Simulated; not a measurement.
Input

```yaml
crystal:
  lattice:
    - [-2.4461665399, 2.4461665399, 1.3356069308]
    - [2.4461665399, -2.4461665399, 1.3356069308]
    - [2.4461665399, 2.4461665399, -1.3356069308]
  atoms:
    - { symbol: P, position: [0.0, 0.0, 0.0] }
    - { symbol: P, position: [0.75, 0.25, 0.5] }
hamiltonian:
  xc: revpbe
  pseudopotentials:
    kind: paw
    paw:
      P: "pseudopotentials/P.paw"
basis:
  ecutwfc: 420
  fft_grid_basis: typed
kpoints:
  mp_grid: { grid: [13, 13, 9], shift: [0, 0, 0] }
magnetization:
  spin_polarized: false
scf:
  occupations: { method: fermi_dirac, width: 0.1 }
relax:
  max_steps: 60
  f_tol: 0.01
  cell: {}
```

Output

```
Warning: crystal.symmetry: narrowed to the stabiliser of the k-point mesh — unitary ops 16 → 4; excluded 12 operations that carry a point of the 13×13×9 mesh (shift [0, 0, 0]) off the mesh (the run samples exactly the mesh kpoints.mp_grid names, as under crystal.symmetry.detect: false, and its converged state has the mesh's symmetry, not the crystal's; ε∞, the Born charges and the force constants of a linear response (`dielectric:` by the response, `phonons.method: dfpt`) are averaged over those of the crystal's operations that the state keeps within a tolerance, where `mesh_tensors`, `unaveraged_element` or `gamma_mean_max_change_ev_ang2` stands beside them; a row that `dielectric.field_direction` solves alone is averaged likewise, with nothing beside; a Γ-centred mesh of equal divisions is mapped onto itself by every operation and keeps the whole group, as does a half-shifted one under kpoints.further_shifts: images)
Engine: dft, aarch64-unknown-linux-gnu
Pseudopotentials: kind: paw
Pseudopotential: P, paw, valence charge 5, recommended cutoff 420 eV (normal) 
Functional definition: revPBE
  parameter kappa = 1.245
  parameter beta = 0.06672455060314922
  exchange = pbe_x(kappa = kappa, mu = beta*pi^2/3)
  correlation = pbe_c(beta = beta)
Crystal: 2 atoms, lattice volume = 31.968 Å³
Basis set: ecut = 420 eV, 617 PW (Γ), exchange–correlation on 50×50×50 points (8 copies of the dense FFT grid, shifted against one another)
Bands: 9, of which v1, the nominal top of the filled ones, is band 5 counted from 1 (4 counted from 0)
Symmetry: 4 space group operations
k-points: 413 of 1521
Non-local potential: P, projectors of the file, l = 0: 2, l = 1: 2, l = 2: 2
PAW form: soft (Blöchl's): semilocal exchange-correlation on the pseudo side does not see the compensation charge
PAW frozen core: P, regenerated for the run's functional, and the local potential with it (the file was generated under x = pbe(κ = 0.804, μ = 0.2195149727645171), c = pbe(β = 0.06672455060314922))
PAW one-centre angular grid: P, 110 points (default); XC on 64 Gauss nodes
Initial density: superposition of atomic densities (neutral atoms: chi_scale 0, normalization atom), corrected by the library's trained network
Initial wavefunctions: pseudopotential atomic-orbital guess
Functional: x = revpbe(κ = 1.245, μ = 0.2195149727645171), c = pbe(β = 0.06672455060314922)
SCF iter   1: F=—  HF=-1515.114967 eV  |F-HF|=—  |Δ(HF+E_count)|=         —  Δρ=2.57e-3  dr2=9.37e-4  ethr=1.77e-3  ⟨swp⟩=6.6  Hψ=31865  notcnv=0
SCF iter   2: F=—  HF=-1515.114873 eV  |F-HF|=—  |Δ(HF+E_count)|=   9.39e-5  Δρ=1.54e-3  dr2=3.52e-4  ethr=9.37e-6  ⟨swp⟩=2.0  Hψ=8723  notcnv=0
SCF iter   3: F=—  HF=-1515.115007 eV  |F-HF|=—  |Δ(HF+E_count)|=   1.34e-4  Δρ=1.06e-4  dr2=2.61e-6  ethr=3.52e-6  ⟨swp⟩=2.1  Hψ=5823  notcnv=0
SCF iter   4: F=—  HF=-1515.115005 eV  |F-HF|=—  |Δ(HF+E_count)|=   1.27e-6  Δρ=2.68e-5  dr2=1.19e-7  ethr=2.61e-8  ⟨swp⟩=2.5  Hψ=5977  notcnv=0
iter 5 did not close the SCF: its close was put off for the readings that it lacked (scf_convergence_deferred on its scf_iter line)
SCF iter   5: F=-1515.115005 eV  HF=-1515.115005 eV  |F-HF|=3.28e-8  |Δ(HF+E_count)|=   5.46e-8  Δρ=8.45e-6  dr2=4.56e-8  ethr=1.19e-9  ⟨swp⟩=2.0  Hψ=5828  notcnv=0
SCF iter   6: F=-1515.115005 eV  HF=-1515.115005 eV  |F-HF|=2.99e-10  |Δ(HF+E_count)|=   1.43e-8  Δρ=2.00e-6  dr2=8.79e-10  ethr=4.56e-10  ⟨swp⟩=2.7  Hψ=13588  notcnv=0
SCF 1 converged in 6 iterations: F = -1515.115005 eV  dr2 = 8.79e-10
...
Basis set: ecut = 420 eV, 1157 PW (Γ), exchange–correlation on 96×96×48 points (8 copies of the dense FFT grid, shifted against one another)
iter 1 solved again at ethr=9.20e-7 eV; its pass at ethr=3.10e-3 eV (dr2=9.20e-5 eV) is discarded
SCF iter   1: F=—  HF=-1515.709856 eV  |F-HF|=—  |Δ(HF+E_count)|=         —  Δρ=9.66e-5  dr2=5.34e-7  ethr=9.20e-7  ⟨swp⟩=3.7  Hψ=46006  notcnv=0
SCF iter   2: F=—  HF=-1515.709862 eV  |F-HF|=—  |Δ(HF+E_count)|=   6.23e-6  Δρ=3.94e-6  dr2=5.38e-9  ethr=5.34e-9  ⟨swp⟩=2.6  Hψ=6342  notcnv=0
SCF iter   3: F=—  HF=-1515.709862 eV  |F-HF|=—  |Δ(HF+E_count)|=   1.17e-8  Δρ=1.67e-6  dr2=4.05e-9  ethr=5.38e-11  ⟨swp⟩=2.8  Hψ=6619  notcnv=0
SCF iter   4: F=—  HF=-1515.709862 eV  |F-HF|=—  |Δ(HF+E_count)|=   1.28e-9  Δρ=3.07e-7  dr2=3.34e-11  ethr=4.05e-11  ⟨swp⟩=2.0  Hψ=5141  notcnv=0
SCF iter   5: F=-1515.709862 eV  HF=-1515.709862 eV  |F-HF|=1.36e-12  |Δ(HF+E_count)|=  9.32e-11  Δρ=3.09e-8  dr2=2.40e-13  ethr=1.00e-12  ⟨swp⟩=7.6  Hψ=17896  notcnv=0
SCF 48 converged in 5 iterations: F = -1515.709862 eV  dr2 = 2.40e-13
relax step  48: F+E_penalty+E_count = -1515.70986233 eV  Δ(F+E_penalty+E_count) = -1.148e-3 eV  max|allowed force component| = 3.620e-3 eV/Å  Δτ_max = 0.0000 Å  P = -0.003 GPa  Ω = 59.387 Å³  stress off target by 4.96e-2 GPa  SCF on the basis re-selected at this cell (its energy is not comparable with the rows above)  (5 SCF iters)
basis re-selected at this cell: Δ(F+E_penalty+E_count) = -1.148e-3 eV, ΔP = +0.022 GPa vs the last step (what re-selecting the basis moved, of the pressure what is left beyond the Pulay correction that the steps carried, after the strain that the cell walked since its last selection, with what the two solves' SCF thresholds leave and, on support functions, any second-order correction that the steps lacked; it is no measure of the basis error at this ecutwfc). The dense FFT grid was sized anew with the basis: this SCF ran on 48×48×24 points, the steps before it on 45×45×24, so part of this shift can come from that change (see relax.cell in the input reference). This SCF's stress stands 4.96e-2 GPa from its target on what of the cell is left free (relax.cell.stress_tol is 5.00e-2 GPa) and its largest allowed force component is 3.62e-3 eV/Å (relax.f_tol is 1.00e-2 eV/Å): within both
SCF converged after 5 iterations
Free energy (F): -1515.709862 eV
Harris-Foulkes:  -1515.709862 eV  (|F-HF|=1.36e-12)
Internal energy: -1515.689451 eV  (E = F + TS)
E sigma→0 (E₀):  -1515.699656 eV
Entropy (-TS):   -0.020412 eV (-10.206 meV/atom)
Fermi energy:    2.921192 eV
--- Per-component energies (eV) ---
  E_band       = -30.663028
  E_kinetic    = 137.826238
  E_local      = -411.664385  (includes V_loc(G=0)·N_el)
  E_nonlocal   = 66.761806
  E_hartree    = 155.168995
  E_xc         = -121.678350
  E_vxc        = -119.517324  (∫ρ·V_xc dr)
  E_paw        = -1143.031791  (= ΣΔE_a)
  E_vpaw       = -14.407357  (= ΣTr[D̂ρ^β])
  E_aug_tail   = 0.000007  (compensation charges beyond the density's cutoff)
  E_ewald      = -199.025109
  E_core_change = -0.046862  (= ΣΔE_core)
  E_smearing   = -0.020412  (= −TS)
  E_closure    = 0.000000  (closes the sum)
  Σ components = -1515.709862   (vs F -1515.709862, Δ=0.00e0)
--- Forces (eV/Å), atoms counted from 1 ---
  atom   1  P      0.00361989    -0.00361989     0.00000000
  atom   2  P     -0.00361989     0.00361989     0.00000000
  max |Σ_I F_I| component: 0.00e0 eV/Å
--- Stress (GPa, compression-positive) ---
        0.003763      -0.045847       0.004616
       -0.045847       0.003763       0.004616
        0.004616       0.004616      -0.015627
  P = ⅓ Tr σ = -0.0027 GPa (-0.027 kbar)
--- Relaxed structure (43 steps of the walk, 41 accepted, 5 SCFs on fresh bases) ---
  F+E_penalty+E_count = -1515.70986233 eV   max|allowed force component| = 3.620e-3 eV/Å   (the final SCF, on the basis selected at the relaxed cell)
  cell:  # Å, volume = 59.3866 Å³
    - [-4.645573400708357, 5.010282544292328, 1.3045305866647994]
    - [5.010282544292328, -4.645573400708357, 1.3045305866647994]
    - [2.268310827064604, 2.268310827064604, -0.6365651222325949]
  atoms:
    - { symbol: P, position: [-0.0694625847635782, 0.0694625847635782, 4.1147076725569315e-19] }
    - { symbol: P, position: [0.8194625847635785, 0.18053741523642192, 0.5000000000000004] }
```

The revPBE relaxation behind this (2 atoms in its input) took 3.5 min of wall time on 2 threads of Arm Neoverse V1. The host was shared, so the time is rough. The program was a development build.
